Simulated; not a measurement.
Set up this calculation, as the native input.

```
Task                : phonons
Functional          : PBEsol
Potentials or basis : all-electron PAW datasets made for the crystal
Cutoff              : 290 eV (chosen from the basis error)
k mesh              : 8 × 8 × 8
Occupations         : fermi-dirac, width 0.05 eV
Spin                : no spin polarisation
Phonons             : method dfpt
```

GePd:

```
Ge Pd
1.0
     3.17167    0.00000    0.00000
     0.00000    3.17167    0.00000
     0.00000    0.00000    3.17167
Ge Pd
1 1
Direct
  0.00000 0.00000 0.00000
  0.50000 0.50000 0.50000
```

The cell was built by a generator and needn't be a form met in nature.

These files were run (other wordings do the same):

input.yaml

```yaml
crystal:
  lattice:
    - [3.17167, 0.0, 0.0]
    - [0.0, 3.17167, 0.0]
    - [0.0, 0.0, 3.17167]
  atoms:
    - { symbol: Ge, position: [0.0, 0.0, 0.0] }
    - { symbol: Pd, position: [0.5, 0.5, 0.5] }
kpoints:
  mp_grid: { grid: [8, 8, 8] }
scf:
  occupations: { method: fermi_dirac, width: 0.05 }
hamiltonian:
  xc: pbesol
  pseudopotentials: { kind: all_electron, datasets: crystal }
output: {}
phonons:
  method: dfpt
```

Potentials or basis: all-electron PAW datasets made for the crystal.

The run is started by

```console
$ dft run input.yaml --threads 1 --pin off --max-ram 3072MiB --backend cpu --events-out ev --progress --plain --runs-dir out
```

Results of the run:

```
Band gap on the k mesh        : none (metal or under the smearing width)
Highest phonon frequency at Γ : 96 cm⁻¹
```

Caveat: a metal's response needs a denser mesh; the program warned that the printed levels may be off, so bands, gaps and densities of states are rough.

Wall time 75 s on 1 thread of Arm Neoverse V2, with other jobs on the host, peak memory 0.66 GiB.
